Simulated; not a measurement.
# Equation of state of RuN

```
Ru N
1.0
     0.00000    2.15263    2.15263
     2.15263    0.00000    2.15263
     2.15263    2.15263    0.00000
Ru N
1 1
Direct
  0.00000 0.00000 0.00000
  0.50000 0.50000 0.50000
```

The conventional cell has a = 4.305 Å, b = 4.305 Å, c = 4.305 Å, α = 90.00°, β = 90.00°, γ = 90.00°. Ru (atom 1) has 6 N at 2.15 Å as nearest neighbours. N (atom 2) is surrounded by 6 Ru at 2.15 Å.

The cell was built from the rocksalt type and relaxed in the same program, and has space group Fm-3m; it needn't be a known or the stable phase.

Spin polarisation is left out, and whether a magnetic state lies lower isn't shown here.

Methods: DFT, PBE, all-electron LAPW, scalar-relativistic; DFT, PBE, PAW with the program's default frozen-core files, scalar-relativistic.

For LAPW: a Γ-centred 14×14×14 k mesh, Fermi–Dirac smearing of 0.08 eV, basis error target 0.5 meV/atom, no spin polarisation. PAW takes a cutoff of 420 eV at this cell. The runs share mesh, smearing and spin set-up. Plane-wave (PAW) pressures include the program's estimate of the Pulay term.

The cell above is scaled evenly, with fractional coordinates and shape held.

```json
{"V/V(cell)": "0.9500", "V (Å³/atom)": "9.476", "P, LAPW (GPa)": "17.35", "P, PAW (GPa)": "17.42"}
{"V/V(cell)": "0.9750", "V (Å³/atom)": "9.725", "P, LAPW (GPa)": "8.02", "P, PAW (GPa)": "8.09"}
{"V/V(cell)": "1.0000", "V (Å³/atom)": "9.975", "P, LAPW (GPa)": "-0.07", "P, PAW (GPa)": "0.00"}
{"V/V(cell)": "1.0250", "V (Å³/atom)": "10.224", "P, LAPW (GPa)": "-7.08", "P, PAW (GPa)": "-7.01"}
{"V/V(cell)": "1.0500", "V (Å³/atom)": "10.474", "P, LAPW (GPa)": "-13.15", "P, PAW (GPa)": "-13.09"}
```

(1) What do Birch–Murnaghan fits to the pressures give?

Results:

(1) LAPW: V0 = 9.97 Å³/atom, B0 = 301 GPa, B0′ = 4.7; PAW: V0 = 9.97 Å³/atom, B0 = 301 GPa, B0′ = 4.7.

Timing: 10 timed runs behind this (inputs of 2 atoms) took 2.1 to 21 s of wall time each (median 13 s), on one thread (processor not recorded). The program was a development build.
